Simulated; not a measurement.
Input and command of a calculation (plane waves; scalar-relativistic PAW potentials unless the input names others):

```yaml
crystal:
  lattice:
    - [5.5304827488, 0.0, 0.0]
    - [-2.7652413744, 4.7895385557, 0.0]
    - [0.0, 0.0, 3.2729199147]
  atoms:
    - { symbol: Ba, position: [0.0, 0.0, 0.5] }
    - { symbol: Zr, position: [0.3333333333, 0.6666666667, 0.0] }
    - { symbol: Zr, position: [0.6666666667, 0.3333333333, 0.0] }
basis:
  ecutwfc: "40 Ry/bohr"
kpoints:
  mp_grid: { grid: [12, 12, 14] }
hamiltonian:
  xc: pbe
scf:
  occupations: { method: gaussian, width: 0.1 }
  max_iter: 50
output:
  forces: true
  eigenvalues: true
  stress: true
```

```bash
dft run input.yaml --threads 1 --pin off --max-ram 2560MiB --backend cpu --events-out ev --progress --plain --runs-dir out
```

Problem. What is wrong with this input?

Solution. The program refuses it, because of a cutoff in the wrong unit (basis.ecutwfc: 420 → "40 Ry/bohr"). With the sound run's settings it is accepted.

Abridged log:
```
Error: YAML parse error: error: line 11 column 12: unknown unit factor `Ry/bohr`
  --> <input>:11:12
   |
 9 |     - { symbol: Zr, position: [0.6666666667, 0.3333333333, 0.0] }
10 | basis:
11 |   ecutwfc: "40 Ry/bohr"
   |            ^ unknown unit factor `Ry/bohr`
12 | kpoints:
13 |   mp_grid: { grid: [12, 12, 14] }
   |
```